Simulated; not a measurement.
# Squeezing Cs2O

```
CELL_PARAMETERS angstrom
2.09796 1.21126 6.70440
-2.09796 1.21126 6.70440
0.00000 -2.42252 6.70440
ATOMIC_POSITIONS crystal
Cs 0.25806 0.25806 0.25806
Cs 0.74194 0.74194 0.74194
O 0.00000 0.00000 0.00000
```

The base volume is that of a database entry, with shape and atoms relaxed on PAW files at held volume, so it needn't be at zero pressure; the structure needn't be the stable phase, at rest or compressed.

Its volume is scaled, and at each volume shape and atoms are relaxed on PAW files; all methods then take that cell.

All numbers are PBE results (scalar-relativistic) from the program, with a Γ-centred 8×8×8 k mesh, Fermi–Dirac smearing of 0.03 eV, no spin polarisation. Methods: LAPW: all electrons, basis error target 1 meV/atom; PAW: frozen-core files, cutoff 420 eV; crystal datasets: all electrons, by PAW datasets that the program makes for each cell.

Energies are extrapolated to zero smearing and count from the unscaled cell; pressure is positive in compression; gaps take the mesh and a band path. No temperature or zero-point motion is included.

Spin–orbit coupling is left out, which matters for the heavy atoms. The structure type is held throughout; the real material can change phase at far lower pressure.

```json
{"V/V0": "1.00", "V (Å³/atom)": "34.07", "P LAPW (GPa)": "0.74", "ΔE LAPW (eV/atom)": "0.000", "P PAW − LAPW (GPa)": "-0.01", "ΔE PAW − LAPW (meV/atom)": "0.0", "gap (eV)": "1.01", "space group": "R-3m", "shortest distance (Å)": "2.857"}
{"V/V0": "0.85", "V (Å³/atom)": "28.96", "P LAPW (GPa)": "3.86", "ΔE LAPW (eV/atom)": "0.063", "P PAW − LAPW (GPa)": "-0.01", "ΔE PAW − LAPW (meV/atom)": "-0.1", "gap (eV)": "?", "space group": "R-3m", "shortest distance (Å)": "2.777"}
{"V/V0": "0.65", "V (Å³/atom)": "22.15", "P LAPW (GPa)": "19.52", "ΔE LAPW (eV/atom)": "0.484", "P PAW − LAPW (GPa)": "-0.01", "ΔE PAW − LAPW (meV/atom)": "0.0", "gap (eV)": "1.80", "space group": "R-3m", "shortest distance (Å)": "2.601"}
{"V/V0": "0.40", "V (Å³/atom)": "13.63", "P LAPW (GPa)": "138.9", "ΔE LAPW (eV/atom)": "3.634", "P PAW − LAPW (GPa)": "0.17", "ΔE PAW − LAPW (meV/atom)": "2.7", "gap (eV)": "0.00", "space group": "R-3m", "shortest distance (Å)": "2.307"}
```

What belongs in the row "0.85", column "gap (eV)"?

1.72.

From the table, what is the rise of the enthalpy H = E + pV up to the last row, and how stiff is the crystal between the last two rows?

ΔH = 3.634 eV + (138.9 GPa × 13.63 Å³ − 0.74 GPa × 34.07 Å³) × 0.006242 eV/(GPa·Å³) = 15.29 eV/atom, of which pV makes 76 %. The mean bulk modulus there is −ΔP/Δln V = 246 GPa.

At the smallest volume, how far do crystal datasets lie from LAPW in pressure?

crystal datasets: 0.00 GPa, on a LAPW pressure of 138.9 GPa.

Where does the Kohn–Sham gap close?

Somewhere between the last gapped row above it and V/V0 = 0.40, where LAPW gives 138.9 GPa and no gap above the smearing width. Spin–orbit coupling, left out here, and the functional both move the closing pressure.

Run times: 9 timed runs behind this (inputs of 3 atoms) took 5.3 to 55 s of wall time each (median 27 s), on one thread of Intel Xeon Platinum 8259CL (Skylake/Cascade Lake). Launch command: `dft run input.yaml --threads 1 --pin off --max-ram 3072MiB --backend cpu --events-out ev --progress --plain --runs-dir out`. The hosts were shared, and the program was a development build.
